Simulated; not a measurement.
# HfSi (101): surface energy and levels, part 2 of 3

This session takes HfSi and sets out to compute energy, relaxation and work function or band edges of the (101) face.

DFT PBE+D3(BJ), scalar-relativistic, plane waves, PAW. Earlier steps stand in the parts before.

## Step 4: The slab as cut, atoms at the bulk's places

The cell repeats along c, and a dipole correction in the vacuum removes the field between the copies.

Contents of input.yaml:

```yaml
crystal:
  lattice:
    - [3.7535852388, 0.0, 0.0]
    - [0.0, 8.5786277287, 0.0]
    - [0.0, 0.0, 27.8310177096]
  atoms:
    - { symbol: Hf, position: [0.25, 0.5645619913, 0.2694834978] }
    - { symbol: Si, position: [0.75, 0.3402808229, 0.2718426118] }
    - { symbol: Si, position: [0.75, 0.7375634425, 0.3133746476] }
    - { symbol: Si, position: [0.25, 0.2921645371, 0.326205028] }
    - { symbol: Hf, position: [0.75, 0.0678833686, 0.3285641419] }
    - { symbol: Hf, position: [0.75, 0.4752973839, 0.3659997192] }
    - { symbol: Hf, position: [0.25, 0.789593336, 0.3806624239] }
    - { symbol: Hf, position: [0.25, 0.1970073512, 0.4180980012] }
    - { symbol: Si, position: [0.75, 0.9727261828, 0.4204571151] }
    - { symbol: Si, position: [0.25, 0.5273272774, 0.4332874955] }
    - { symbol: Si, position: [0.75, 0.3700088024, 0.4619891509] }
    - { symbol: Si, position: [0.25, 0.924609897, 0.4748195313] }
    - { symbol: Hf, position: [0.75, 0.7003287286, 0.4771786453] }
    - { symbol: Hf, position: [0.75, 0.1077427438, 0.5146142225] }
    - { symbol: Hf, position: [0.25, 0.4220386959, 0.5292769272] }
    - { symbol: Hf, position: [0.25, 0.8294527112, 0.5667125045] }
    - { symbol: Si, position: [0.75, 0.6051715427, 0.5690716184] }
    - { symbol: Si, position: [0.25, 0.1597726373, 0.5819019988] }
    - { symbol: Si, position: [0.75, 0.0024541623, 0.6106036542] }
    - { symbol: Si, position: [0.25, 0.5570552569, 0.6234340347] }
    - { symbol: Hf, position: [0.75, 0.3327740885, 0.6257931486] }
    - { symbol: Hf, position: [0.75, 0.7401881038, 0.6632287259] }
    - { symbol: Hf, position: [0.25, 0.0544840558, 0.6778914306] }
    - { symbol: Si, position: [0.25, 0.7922179973, 0.7305165022] }
basis:
  ecutwfc: 420
kpoints:
  mp_grid: { grid: [9, 4, 1] }
hamiltonian:
  xc: pbe
  dispersion: d3bj
scf:
  occupations: { method: gaussian, width: 0.1 }
output:
  forces: true
  eigenvalues: true
  write_density: true
  write_potential: true
  elf: true
  volumetric_format: npy
efield:
  axis: 3
  dipole_correction: true
  ramp_width: 0.04
```

Command:

```console
> dft run input.yaml --threads 4 --pin off --max-ram 9216MiB --backend cpu --events-out ev --progress --plain --runs-dir out
```

Output:

```text
Warning: RAYON_NUM_THREADS=4 ignored (pool sized by the plan → 4); use --threads N
Engine: dft, x86_64-unknown-linux-gnu
Pseudopotentials: kind: paw
Pseudopotential: Hf, paw, valence charge 26, recommended cutoff 420 eV (normal), Hf.paw
Pseudopotential: Si, paw, valence charge 4, recommended cutoff 420 eV (normal), Si.paw
Functional definition: PBE
  parameter kappa = 0.804
  parameter beta = 0.06672455060314922
  exchange = pbe_x(kappa = kappa, mu = beta*pi^2/3)
  correlation = pbe_c(beta = beta)
Crystal: 24 atoms, lattice volume = 896.176 Å³
Basis set: ecut = 420 eV, 17509 PW (Γ), exchange–correlation on 54×120×384 points (8 copies of the dense FFT grid, shifted against one another)
Bands: 216, of which v1, the nominal top of the filled ones, is band 180 counted from 1 (179 counted from 0)
Symmetry: 2 space group operations
Space group: Pm (ITA 6), of the structure as read, at distance tolerance 9.6e-5 Å
k-points: 15 of 36 (time reversal used)
Non-local potential: Hf, projectors of the file, l = 0: 3, l = 1: 2, l = 2: 2, l = 3: 3
Non-local potential: Si, projectors of the file, l = 0: 2, l = 1: 2, l = 2: 2
PAW form: soft (Blöchl's): semilocal exchange-correlation on the pseudo side does not see the compensation charge
PAW one-centre angular grid: Hf, 590 points (default); XC on 64 Gauss nodes
PAW one-centre angular grid: Si, 110 points (default); XC on 64 Gauss nodes
Initial density: superposition of atomic densities (neutral atoms: chi_scale 0, normalization atom), corrected by the library's trained network
Initial wavefunctions: pseudopotential atomic-orbital guess
Functional: x = pbe(κ = 0.804, μ = 0.2195149727645171), c = pbe(β = 0.06672455060314922)
SCF iter   1: F=—  HF=-196304.345187 eV  |F-HF|=—  |Δ(HF+E_count)|=         —  Δρ=3.46e-3  dr2=1.60e0  ethr=1.77e-3  p=-0.220 e·Å  D=-4.44e-2 V/Å  ΔV_dip=1.24 eV  dr2_dipole=6.50e-1  V_vac-E_F(+/−)=4.84/3.61 eV  ⟨swp⟩=7.0  Hψ=12168  notcnv=0  defer=38
efield: sawtooth ramp at fractional position 0.9800 (placed from the atoms, in the widest stretch of the axis that holds none; the zero of the levels goes with the place), width 0.0400; the density the first Hamiltonian is built on has a dipole p = -0.220 e·Å; the dipole correction subtracts the counter field D = -4.44e-2 V/Å, which shifts the + side's vacuum level by +1.24 eV against the − side's; the planar-averaged density in the ramp window peaks in size at 1.7e-5 e/Å³
preconditioner: auto → LDOS  [metal: Δε(μ)=0.017 eV  Ē_g=15.909 eV  σ=0.100 eV  W_gap=0.09  n_scr=216 (ndim 8)  ℏωp=22.7 eV  f_vac=0.486  D(μ)=12.51/eV (n_scr^D=50)  β→1.0]
SCF iter   2: F=—  HF=-196304.286002 eV  |F-HF|=—  |Δ(HF+E_count)|=   5.92e-2  Δρ=1.84e-3  dr2=2.64e-1  ethr=4.44e-4  p=-0.198 e·Å  D=-4.01e-2 V/Å  ΔV_dip=1.11 eV  dr2_dipole=1.04e-1  V_vac-E_F(+/−)=4.63/3.52 eV  ⟨swp⟩=2.0  Hψ=4352  notcnv=0  defer=391
SCF iter   3: F=—  HF=-196304.264302 eV  |F-HF|=—  |Δ(HF+E_count)|=   2.17e-2  Δρ=6.02e-4  dr2=1.97e-2  ethr=7.33e-5  p=-0.208 e·Å  D=-4.20e-2 V/Å  ΔV_dip=1.17 eV  dr2_dipole=1.43e-3  V_vac-E_F(+/−)=4.66/3.49 eV  ⟨swp⟩=2.1  Hψ=4900  notcnv=0  defer=391
SCF iter   4: F=—  HF=-196304.263246 eV  |F-HF|=—  |Δ(HF+E_count)|=   1.06e-3  Δρ=2.17e-4  dr2=1.60e-3  ethr=5.47e-6  p=-0.205 e·Å  D=-4.14e-2 V/Å  ΔV_dip=1.15 eV  dr2_dipole=6.83e-6  V_vac-E_F(+/−)=4.63/3.48 eV  ⟨swp⟩=2.1  Hψ=4790  notcnv=0  defer=391
SCF iter   5: F=—  HF=-196304.263312 eV  |F-HF|=—  |Δ(HF+E_count)|=   6.59e-5  Δρ=1.04e-4  dr2=4.82e-4  ethr=4.44e-7  p=-0.204 e·Å  D=-4.13e-2 V/Å  ΔV_dip=1.15 eV  dr2_dipole=1.34e-4  V_vac-E_F(+/−)=4.62/3.47 eV  ⟨swp⟩=2.8  Hψ=5538  notcnv=0  defer=391
SCF iter   6: F=—  HF=-196304.263310 eV  |F-HF|=—  |Δ(HF+E_count)|=   1.39e-6  Δρ=3.61e-5  dr2=3.42e-5  ethr=1.34e-7  p=-0.204 e·Å  D=-4.12e-2 V/Å  ΔV_dip=1.15 eV  dr2_dipole=4.71e-6  V_vac-E_F(+/−)=4.61/3.47 eV  ⟨swp⟩=2.3  Hψ=5355  notcnv=0  defer=391
SCF iter   7: F=—  HF=-196304.263045 eV  |F-HF|=—  |Δ(HF+E_count)|=   2.66e-4  Δρ=1.64e-5  dr2=6.94e-6  ethr=9.51e-9  p=-0.204 e·Å  D=-4.12e-2 V/Å  ΔV_dip=1.15 eV  dr2_dipole=6.52e-7  V_vac-E_F(+/−)=4.61/3.47 eV  ⟨swp⟩=3.0  Hψ=6756  notcnv=0  defer=104
SCF iter   8: F=—  HF=-196304.263045 eV  |F-HF|=—  |Δ(HF+E_count)|=   5.63e-7  Δρ=6.96e-6  dr2=1.45e-6  ethr=1.93e-9  p=-0.204 e·Å  D=-4.11e-2 V/Å  ΔV_dip=1.14 eV  dr2_dipole=3.53e-7  V_vac-E_F(+/−)=4.61/3.47 eV  ⟨swp⟩=2.7  Hψ=5827  notcnv=0  defer=104
SCF iter   9: F=—  HF=-196304.263046 eV  |F-HF|=—  |Δ(HF+E_count)|=   5.25e-7  Δρ=2.90e-6  dr2=1.79e-7  ethr=4.02e-10  p=-0.204 e·Å  D=-4.11e-2 V/Å  ΔV_dip=1.14 eV  dr2_dipole=2.23e-8  V_vac-E_F(+/−)=4.61/3.47 eV  ⟨swp⟩=2.7  Hψ=5374  notcnv=0  defer=104
SCF iter  10: F=-196304.263046 eV  HF=-196304.263046 eV  |F-HF|=4.37e-10  |Δ(HF+E_count)|=   8.65e-8  Δρ=1.08e-6  dr2=2.42e-8  ethr=2.78e-11  p=-0.204 e·Å  D=-4.11e-2 V/Å  ΔV_dip=1.14 eV  dr2_dipole=4.51e-9  V_vac-E_F(+/−)=4.61/3.47 eV  ⟨swp⟩=22.3  Hψ=30978  notcnv=0
SCF 1 converged in 10 iterations: F = -196304.263046 eV  dr2 = 2.42e-8
WARN: The output density's exchange-correlation potential varies sharply where the density is thin. Do not read a vacuum level from v_tot or v_xc, or from such a field of the output density. On a cell that repeats whose density bears no net charge and no dipole along the vacuum's axis use v_es (v_loc + v_h of the components); under efield.dipole_correction with no amplitude use v_es + v_field, which holds any external_charges[].barrier, or the levels of the report's work_function block, which leave it out; under a non-zero efield.amplitude the vacuum is tilted and has no level; on a cell that repeats and bears such a dipole with no correction it is tilted too, and efield.dipole_correction with no amplitude gives each side of its ramp a level where efield: is served; in a cell that repeats whose density bears a net charge (total_charge, or a fill off its count) it is curved and has none; of a slab under crystal.periodic whose density bears no net charge use v_es, which has a level on each side, short of where the two are joined; of another it falls or rises all the way out and has none; of a slab beside external_charges read slab_vacuum_level instead, which it has where they leave it neutral. The grid or the basis barely resolves most such structure, and the values can differ between equally converged runs; as a rule a tighter scf.convergence.dr2_threshold does not remove it. Where the density itself ripples (under the LDA too) a higher basis.ecutwfc lessens it. The files hold the spikes' plane waves up to the density's cutoff. Files: v_tot_of_output_density and the like, and their columns of v_z.tsv (output.write_potential); v_xc_of_output_density and the like, and their columns of v_comp_z.tsv (output.write_potential_components). Measured: with its Gaussian average of σ = 0.25 Å subtracted twice, the exchange-correlation potential is over 0.1 eV at 42 of the grid points where the equally averaged density (valence and model cores) is under 1e-3 e/Å³, and 0.275 eV at the most among them, at an averaged density of 2.3e-8 e/Å³. The input density's (outcome.potential() and, of a run that writes arrays, v_tot and v_xc) is over 0.1 eV, so measured, at 15 points of its own thin density, 0.135 eV at the most. See output.write_potential in the manual, Limitations
SCF converged after 10 iterations
Free energy (F): -196304.263046 eV
Harris-Foulkes:  -196304.263046 eV  (|F-HF|=4.37e-10)
Internal energy: -196304.193418 eV  (E = F + TS)
E sigma→0 (E₀):  -196304.228232 eV
Entropy (-TS):   -0.069628 eV (-2.901 meV/atom)
Fermi energy:    5.856053 eV
Dipole field:    D = -0.041059 V/Å  (p = -0.203349 e·Å, saw-weighted, corrected)
Work function:   Φ+ = 4.6113 eV   Φ− = 3.4686 eV
Levels:          The Fermi level and band energies are counted from a zero that moves with the ramp; work functions are not
--- Per-component energies (eV) ---
  E_band       = -3965.445048
  E_kinetic    = 5589.877422
  E_local      = -582211.134742  (includes V_loc(G=0)·N_el)
  E_nonlocal   = -14623.550712
  E_hartree    = 286995.880180
  E_xc         = -4272.664626
  E_vxc        = -3769.813290  (∫ρ·V_xc dr)
  E_paw        = -89276.722942  (= ΣΔE_a)
  E_vpaw       = 17063.689628  (= ΣTr[D̂ρ^β])
  E_aug_tail   = 0.000061  (compensation charges beyond the density's cutoff)
  E_efield     = 0.004175  (sawtooth field / dipole correction)
  E_vefield    = -6.247912  (∫n·V_field dr)
  E_ewald      = 201503.291311
  E_disp       = -9.173543  (pairwise vdW)
  E_smearing   = -0.069628  (= −TS)
  E_closure    = 0.000000  (closes the sum)
  Σ components = -196304.263046   (vs F -196304.263046, Δ=0.00e0)
--- Forces (eV/Å), atoms counted from 1 ---
  atom   1  Hf     0.00000000     0.60721463     1.41969413
  atom   2  Si     0.00000000    -0.75981566    -0.24081837
  atom   3  Si     0.00000000     0.60384490    -0.67837309
  atom   4  Si     0.00000000    -0.12078168    -0.52628843
  atom   5  Hf     0.00000000    -0.27151566     0.20334394
  atom   6  Hf     0.00000000    -0.17886462     0.18373375
  atom   7  Hf     0.00000000     0.01229959    -0.39215788
  atom   8  Hf     0.00000000    -0.11794968    -0.08291126
  atom   9  Si     0.00000000     0.09117351     0.01163683
  atom  10  Si     0.00000000     0.10346391     0.02449393
  atom  11  Si     0.00000000    -0.01155919    -0.06560923
  atom  12  Si     0.00000000    -0.01752054    -0.07287584
  atom  13  Hf     0.00000000     0.08593201    -0.12009091
  atom  14  Hf     0.00000000     0.02473689    -0.03876404
  atom  15  Hf     0.00000000    -0.00317088     0.08989690
  atom  16  Hf     0.00000000     0.02444428    -0.05737210
  atom  17  Si     0.00000000     0.02086339    -0.14492870
  atom  18  Si     0.00000000     0.05648565     0.10452600
  atom  19  Si     0.00000000     0.17863183     0.30368113
  atom  20  Si     0.00000000    -0.19882789     0.34786155
  atom  21  Hf     0.00000000    -0.65789840    -0.18352972
  atom  22  Hf     0.00000000     0.48475914     0.43242604
  atom  23  Hf     0.00000000    -0.60422654    -0.16629824
  atom  24  Si     0.00000000     0.64824737    -0.35135667
  max |Σ_I F_I| component: 8.03e-5 eV/Å
--- Band table (eV; the first three rows and the last of 15) ---
  k-point 0: bands = ["-56.7425", "-56.4617", "-56.4040", "-56.1716", "-55.9762", "-55.8849", "-55.8693", "-55.8573", "-55.8455", "-55.8349", "-55.8105", "-55.7928", "-25.5738", "-25.3794", "-25.2918", "-25.2567", "-25.2258", "-25.0616", "-25.0317", "-25.0097", "-24.9856", "-24.9518", "-24.8390", "-24.8088", "-24.7902", "-24.7313", "-24.7230", "-24.6971", "-24.6795", "-24.6560", "-24.6391", "-24.6345", "-24.6195", "-24.6106", "-24.5899", "-24.5750", "-24.5675", "-24.5627", "-24.5498", "-24.5239", "-24.5209", "-24.5009", "-24.4737", "-24.4699", "-24.4511", "-24.4323", "-24.3906", "-24.3835", "-6.7871", "-6.7840", "-6.7453", "-6.7307", "-6.7217", "-6.6679", "-6.6579", "-6.4967", "-6.4838", "-6.4648", "-6.4538", "-6.4462", "-6.4411", "-6.4388", "-6.4068", "-6.3973", "-6.3904", "-6.3822", "-6.3752", "-6.3279", "-6.3199", "-6.2060", "-6.1816", "-6.1799", "-6.1591", "-6.1493", "-6.1353", "-6.1247", "-6.0807", "-6.0066", "-5.9884", "-5.9841", "-5.9602", "-5.9484", "-5.9315", "-5.9198", "-5.8898", "-5.8867", "-5.8797", "-5.8782", "-5.8737", "-5.8726", "-5.8713", "-5.8695", "-5.8674", "-5.8663", "-5.8644", "-5.8604", "-5.8597", "-5.8585", "-5.8530", "-5.8527", "-5.8524", "-5.8499", "-5.8498", "-5.8483", "-5.8444", "-5.8420", "-5.8417", "-5.8384", "-5.8377", "-5.8354", "-5.8332", "-5.8301", "-5.8248", "-5.8242", "-5.8220", "-5.8196", "-5.8155", "-5.8140", "-5.8127", "-5.8110", "-5.8102", "-5.8059", "-5.8059", "-5.7983", "-5.7952", "-5.7915", "-5.7881", "-5.7831", "-5.7816", "-5.7750", "-5.7721", "-5.7578", "-5.7328", "-5.3622", "-4.8314", "-4.6483", "-4.4809", "-2.3601", "-1.8423", "-1.7970", "-1.3650", "-1.1840", "-0.5660", "-0.4692", "0.2321", "0.5542", "1.5822", "1.8735", "2.0039", "2.1444", "2.1778", "2.2360", "2.3388", "2.6191", "2.6595", "2.8361", "3.0150", "3.1133", "3.1837", "3.2417", "3.2820", "3.4397", "3.5401", "3.7860", "3.8600", "4.0363", "4.3895", "4.7959", "4.8078", "4.8782", "5.0550", "5.0954", "5.1893", "5.2901", "5.3535", "5.4601", "5.4737", "5.5858", "5.6951", "5.7969", "5.8417", "6.0458", "6.0589", "6.1929", "6.4564", "6.4858", "6.5653", "6.7469", "6.7692", "6.8505", "7.0801", "7.0868", "7.1738", "7.2846", "7.3086", "7.4468", "7.5725", "7.6296", "7.7520", "7.8278", "7.9482", "7.9587", "8.1599", "8.3074", "8.3111", "8.4176", "8.7410", "8.7971", "8.8243", "8.9770", "9.0928", "9.1502", "9.2768", "9.4274", "9.4761", "9.5244"]
[... 3 lines left out ...]
```

It took 1.9 min on 4 threads of Intel Xeon at 2.60GHz (Ice Lake), shared host; peak memory 4.6 GiB.

From the log: work function 4.61 eV (top face), 3.47 eV (bottom face); dipole along +c -0.203 e·Å per cell.

Plane-averaged electrostatic potential energy of an electron across the slab, counted from the Fermi level:

z (Å), V (eV) and a bar:
```
     1.74       3.47 ############################
     2.32       3.47 ############################
     2.61       3.47 ############################
     3.19       3.47 ############################
     3.77       3.46 ############################
     4.35       3.45 ############################
     4.64       3.44 ############################
     5.22       3.36 ############################
     5.80       3.05 ###########################
     6.09       2.65 ##########################
     6.67       0.36 ######################
     7.25      -4.66 ############
     7.83      -6.13 #########
     8.12      -5.86 #########
     8.70      -8.90 ###
     9.28      -9.18 ###
     9.57      -8.14 #####
    10.15      -7.08 #######
    10.73      -7.11 #######
    11.31      -8.61 ####
    11.60      -9.87 #
    12.18      -9.97 #
    12.76     -10.02 #
    13.05     -10.52 
    13.63      -8.55 ####
    14.21      -7.12 #######
    14.79      -7.10 #######
    15.08      -7.35 ######
    15.65      -9.49 ##
    16.23     -10.17 #
    16.52      -9.38 ##
    17.10     -10.44 
    17.68      -8.84 ###
    18.26      -7.21 #######
    18.55      -6.87 #######
    19.13      -4.26 ############
    19.71      -0.95 ###################
    20.00      -0.86 ###################
    20.58       0.12 #####################
    21.16       3.14 ###########################
    21.74       4.27 #############################
    22.03       4.45 ##############################
    22.61       4.58 ##############################
    23.19       4.60 ##############################
    23.48       4.61 ##############################
    24.06       4.61 ##############################
    24.64       4.61 ##############################
    25.22       4.61 ##############################
    25.51       4.61 ##############################
    26.09       4.61 ##############################
```

Density in a lattice plane of the grid's cell (edges 8.58 and 27.83 Å, at 0.250 of the third edge), which holds Hf and Si.

Ten even steps from '0' (0.00 e/Å³) to '9' (7.09 e/Å³):
```
00000000
00000000
00000000
00000000
00000000
32000000
11000000
00000000
00052039
00010000
00000000
03600081
00000010
00000000
00004400
00000000
00000000
00000000
00000000
00000000
```
Columns run along the first of these edges and rows up along the second, over one cell in 8 and 20 even steps from the bottom left corner. Atoms in the plane (fractional): Hf at (0.56, 0.27), Si at (0.29, 0.33), Hf at (0.79, 0.38), Hf at (0.20, 0.42), Si at (0.53, 0.43), Si at (0.92, 0.47), Hf at (0.42, 0.53), Hf at (0.83, 0.57), Si at (0.16, 0.58), Si at (0.56, 0.62), Hf at (0.05, 0.68), Si at (0.79, 0.73).

ELF in the same plane.

Values, 12 rows by 6 columns:
```
0.00 0.00 0.00 0.00 0.00 0.00
0.04 0.00 0.00 0.00 0.05 0.11
0.77 0.02 0.01 0.07 0.86 0.78
0.80 0.28 0.46 0.66 0.48 0.49
0.35 0.40 0.43 0.51 0.30 0.83
0.74 0.36 0.15 0.20 0.36 0.76
0.31 0.83 0.15 0.40 0.42 0.19
0.47 0.80 0.29 0.48 0.31 0.11
0.02 0.04 0.24 0.61 0.27 0.06
0.00 0.00 0.01 0.01 0.01 0.00
0.00 0.00 0.00 0.00 0.00 0.00
0.00 0.00 0.00 0.00 0.00 0.00
```
Columns run along the first of these edges and rows up along the second, over one cell in 6 and 12 even steps from the bottom left corner. Atoms in the plane (fractional): Hf at (0.56, 0.27), Si at (0.29, 0.33), Hf at (0.79, 0.38), Hf at (0.20, 0.42), Si at (0.53, 0.43), Si at (0.92, 0.47), Hf at (0.42, 0.53), Hf at (0.83, 0.57), Si at (0.16, 0.58), Si at (0.56, 0.62), Hf at (0.05, 0.68), Si at (0.79, 0.73).

Both are smooth fields of the valence electrons: close to the nuclei they are not physical.

Outside the cores ELF peaks at 0.91 beside Si, off the lines to its neighbours, 1.0 Å from Si; 0.83 on the Si–Hf line, 1.1 Å from Si; 0.78 outside the outer layer, 2.3 Å from Hf.

(Continued in part 3 of 3.)
